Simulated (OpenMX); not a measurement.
VAs:

```
V As
1.0
     3.06811    0.00000    0.00000
     0.00000    3.06811    0.00000
     0.00000    0.00000    3.06811
V As
1 1
Cartesian
  0.0000 0.0000 0.0000
  1.5341 1.5341 1.5341
```

The cell was built by a generator and needn't be a form met in nature.

Base run:

- Program: OpenMX 3.8.5
- Functional: PBE
- Potentials or basis: OpenMX 2013 PBE set, V6.0-s3p2d2, As7.0-s3p2d2, grid cutoff 500 Ry
- k mesh: 7 × 7 × 7
- Occupations: fermi-dirac, width 0.05 eV
- Spin: collinear spin, ferromagnetic start
- Starting moments: [2.0, 0.0] μB
- Hubbard terms: V U = 0 eV

Its results: band gap on the k mesh none (metal or under the smearing width); net moment 0.00 μB per cell.

Q: The run is repeated on the same cell with these changes: hubbard terms from V U = 0 eV to V U = 6 eV. What comes out?

A: Band gap on the k mesh none (metal or under the smearing width); net moment 2.99 μB per cell; site moments V +4.04; As -1.05 μB.

Caveats: the basis of atomic orbitals isn't converged, which shifts pressures, moduli and gaps; the U is typed as a test and isn't derived for this compound; U acts on the first radial function of the shell alone, so its value doesn't carry over to other programs (some runs).

Cost: of two timed runs behind this (PBE+U single point; inputs of 2 atoms), the shorter took 4.3 min of wall time and the longer 4.6 min, on one thread of Intel Xeon 6975P-C (Granite Rapids). Launch command: `openmx VAs.dat -nt 1 > VAs.std`. The hosts were shared with other jobs.
